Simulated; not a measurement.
## Polymorphs of Te3WCl2

The calculation used DFT PBE, scalar-relativistic, plane waves, PAW. Settings: cutoff 420 eV, Γ-centred meshes spaced at most about 0.3 Å⁻¹, and about 0.25 Å⁻¹ or finer for metals (2π included), Gaussian smearing. Spin is collinear in cells that carry moments; the others ran without spin or lost their moments.

Energies over the elements count from the elements' standard structures at the same level (Cl₂ as a molecule), with no fitted energy shifts.

These are static total energies at zero pressure. Only the structures computed here compete, so a lower one can exist. Weakly bound directions are ill-defined at this level, which has no dispersion term (P4/mmm, P-3m1, P-6m2, P6/mmm), and this can change margins and order among such cells. Spin–orbit coupling, which can matter for Te and W, is left out. The reference form of Te is held partly by dispersion forces, which this level lacks. The magnetic state reached may not be the lowest.

Invented guesses were relaxed alike, and ends that match in structure, energy and magnetic state were merged. ΔE counts from the first row. Coordination counts Cl or Te atoms around W (for each partner element, those within 1.25 times its shortest distance or 1.15 times the sum of covalent radii, where it is the nearest in units of that sum or under 1.3; a plus sign parts groups by distance over the sum of covalent radii; the shortest distance is added where it exceeds 1.18 times the sum of covalent radii). The ends were matched against large subsets of the Crystallography Open Database and the Materials Project, so a missing match doesn't prove that a structure is unreported.

```csv
#,reached from,type and space group,atoms,Å³/atom,coordination,ΔE (meV/atom),gap on mesh (eV),moments,in databases
1,random cell,P4/mmm (No. 123),6,47.8,W 6,0,0.00,none,no match
2,Mg2ZnO3 type (P-3m1),P-3m1 (No. 164),6,32.4,W 6,244,0.00,"parallel, 1.6 μB",no match
3,Pr2GeRh3 type (R-3m),R-3m (No. 166),6,26.4,W 6,256,0.00,none,no match
4,Gd2CoNi3 type (P-6m2),P-6m2 (No. 187),6,29.6,W 3+6,559,0.00,"parallel, 2.0 μB, with smaller opposite ones on Te",no match
5,random cell,P6/mmm (No. 191),6,36.4,W 6 from 3.3 Å,1123,0.00,"parallel, 3.6 μB, with smaller opposite ones on Cl and Te",no match
```

The lowest: Space group P4/mmm (No. 123), tetragonal, a = 5.783 Å, c = 8.571 Å. Te on a site of symmetry mmm has 2 Te at 2.89 Å and 2 W at 2.89 Å; around Te on a site of symmetry 4/mmm lie 4 Te at 2.89 Å; W is surrounded by 2 Cl at 2.29 Å and 4 Te at 2.89 Å; around Cl lies 1 W at 2.29 Å. Its energy over the elements is −0.01 eV/atom. The formation energy is too near zero to say whether this cell lies below the elements. An observed structure of this formula, if there is one, may be missing.

Space group P4/mmm (No. 123). a = 5.783 Å, b = 5.783 Å, c = 8.571 Å, α = 90.00°, β = 90.00°, γ = 90.00°
```tsv
atom	site	symmetry	x	y	z
Te	2e	mmm.	0.5000	0.0000	0.5000
Te	1d	4/mmm	0.5000	0.5000	0.5000
W	1b	4/mmm	0.0000	0.0000	0.5000
Cl	2g	4mm	0.0000	0.0000	0.7673
```

The second: Space group P-3m1 (No. 164), trigonal, a = 4.224 Å, c = 12.570 Å. Te on a site of symmetry 3m has 3 W at 2.84 Å; Te on a site of symmetry -3m has 6 Cl at 2.78 Å; around W lie 6 Te at 2.84 Å; Cl has 3 Te at 2.78 Å. Counting Cl or Te atoms around W, the first and the second both have W 6. The first holds Te–Te nets (shortest 2.89 Å); in the second the shortest Te–Te distance is 3.79 Å. Cells relaxed within their symmetry can be saddle points.

Space group P-3m1 (No. 164). a = 4.224 Å, b = 4.224 Å, c = 12.570 Å, α = 90.00°, β = 90.00°, γ = 120.00°
```csv
atom,site,symmetry,x,y,z
Te,2d,3m.,0.3333,0.6667,0.1155
Te,1b,-3m.,0.0000,0.0000,0.5000
W,1a,-3m.,0.0000,0.0000,0.0000
Cl,2d,3m.,0.3333,0.6667,0.6063
```

Some structure types and database cells were kept out of the candidates from the start, so a known form may be missing.
